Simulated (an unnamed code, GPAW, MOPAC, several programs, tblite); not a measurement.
# Many methods on one cell: PtS2 (1T monolayer)

A free-standing 1T monolayer of PtS2, relaxed with r2SCAN in the unnamed code, was computed with several methods. In-plane lattice: a = 3.538 Å, b = 3.538 Å, γ = 120.0°; thickness between the outer nuclei 2.48 Å. Around Pt lie 6 S at 2.39 Å; around S lie 3 Pt at 2.39 Å. No spin polarisation. The prototype was imposed, so other structures may be more stable.

```cif
data_structure
_symmetry_space_group_name_H-M 'P 1'
_symmetry_Int_Tables_number 1
_cell_length_a 3.5380
_cell_length_b 3.5380
_cell_length_c 29.6850
_cell_angle_alpha 90.000
_cell_angle_beta 90.000
_cell_angle_gamma 120.000
_cell_volume 321.80
loop_
_atom_site_label
_atom_site_type_symbol
_atom_site_fract_x
_atom_site_fract_y
_atom_site_fract_z
_atom_site_occupancy
Pt1 Pt 0.00000 0.00000 0.30318 1
S1 S 0.33333 0.66667 0.34494 1
S2 S 0.66667 0.33333 0.26142 1
```
Periodic in the plane only; c spans the vacuum.

Gaps and times are for a single point on this cell. Times are rough, from shared hosts (Arm Neoverse V1), and each method has its own mesh and cell size. PM6 (MOPAC), PM7 (MOPAC), GFN1-xTB (tblite), GFN2-xTB (tblite) treat a cluster of cells at its zone centre, which samples few k points: where these miss a band edge, the gap comes out too large for that reason alone. Gaps from k meshes are read at a limited set of points (mesh, symmetry points, PBE's band edges), so each method's own least gap may be somewhat smaller. xTB and the PM methods were fitted mostly to molecules, and can miss a solid's gap by electronvolts. Minimal bases can be far off for gaps. GLLB-SC's gap includes the derivative discontinuity. d marks a direct gap, i an indirect one (no mark: not told apart).

```tsv
method	kind	gap (eV)	atoms computed	processor time
GFN1-xTB (tblite)	tight binding	1.90	27	–
GFN2-xTB (tblite)	tight binding	1.47	27	–
light PBE (260 eV and a coarse mesh)	light plane-wave	1.80 i	3	3.3 s
PM6 (MOPAC)	semi-empirical	4.99	27	–
PBE/single zeta (GPAW)	small basis	1.80 i	3	–
PBE	semilocal	1.81 i	3	11 s
PM7 (MOPAC)	semi-empirical	6.18	27	–
r2SCAN	semilocal	2.05 i	3	33 s
GLLB-SC (GPAW)	model potential	2.86	3	–
```

Against r2SCAN (2.05 eV) and with closed or daggered gaps left aside, the nearest gap at the points sampled is that of GFN1-xTB (tblite) (-0.15 eV) and the farthest that of PM7 (MOPAC) (+4.13 eV). r2SCAN is only a yardstick of convenience: semilocal gaps usually lie below measured ones, which GLLB-SC and hybrids aim to mend.

No spin-orbit coupling is included; it can move band edges with weight on the heavy atoms by tenths of an eV.
